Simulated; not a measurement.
**Coordination and O-17 quadrupole coupling in K₃LuSi₂O₇**

Cell: a COD entry, its atoms then relaxed with PBE in this cell.

Space group P6_3/mmc (No. 194); a = 5.7116, c = 13.8883 Å, γ = 120.00°.

| site | Wyckoff | site symmetry | x | y | z |
| --- | --- | --- | --- | --- | --- |
| K1 | 2b | -6m2 | 0.0000 | 0.0000 | 0.2500 |
| K3 | 4f | 3m. | 0.3333 | 0.6667 | 0.0926 |
| Lu | 2a | -3m. | 0.0000 | 0.0000 | 0.0000 |
| Si | 4f | 3m. | 0.6667 | 0.3333 | 0.1313 |
| O13 | 12k | .m. | 0.3539 | 0.1769 | 0.0955 |
| O25 | 2d | -6m2 | 0.6667 | 0.3333 | 0.2500 |

One atom of each set is listed.

All values are calculated (DFT, r2SCAN, plane waves and PAW, scalar-relativistic, 500 eV cutoff, Γ-centred 5×5×2 k-points, Fermi–Dirac smearing 0.02 eV), not measured.

Q(O-17) = -25.58 mb.

Problem. Order the O environments from the weakest to the strongest quadrupole coupling.
A. O25: 2 Si at 1.65 Å, angle 180°; also 3 K at 3.30 Å
B. O13: 1 Si at 1.63 Å, 1 Lu at 2.20 Å, angle 161°; also 4 K at 2.77–3.04 Å

Solution. B (2.81 MHz, η = 0.06), A (5.39 MHz, η = 0.00).

An axis of threefold or higher order runs through O25, so V_zz lies along it and η is zero. At O13 V_zz points along the shorter of its two bonds, to Si (within 4°). Like point charges on the first shell alone (each adding as 1/d³) would give the same order.

The largest force is 0.4 eV/Å, so the atoms aren't at the calculated equilibrium and relaxing them would move these values. Without spin–orbit coupling the gradients at and beside Lu can be off by some per cent, at some sites by more.

Timing: the run behind this (26 atoms in its input) needed 1.7 min on one thread of Arm Neoverse V2. The command was `dft run input.yaml --threads 1 --pin off --max-ram 3072MiB --backend cpu --events-out ev --progress --plain --runs-dir out`. The host was shared, so the time is rough. The program was a development build.
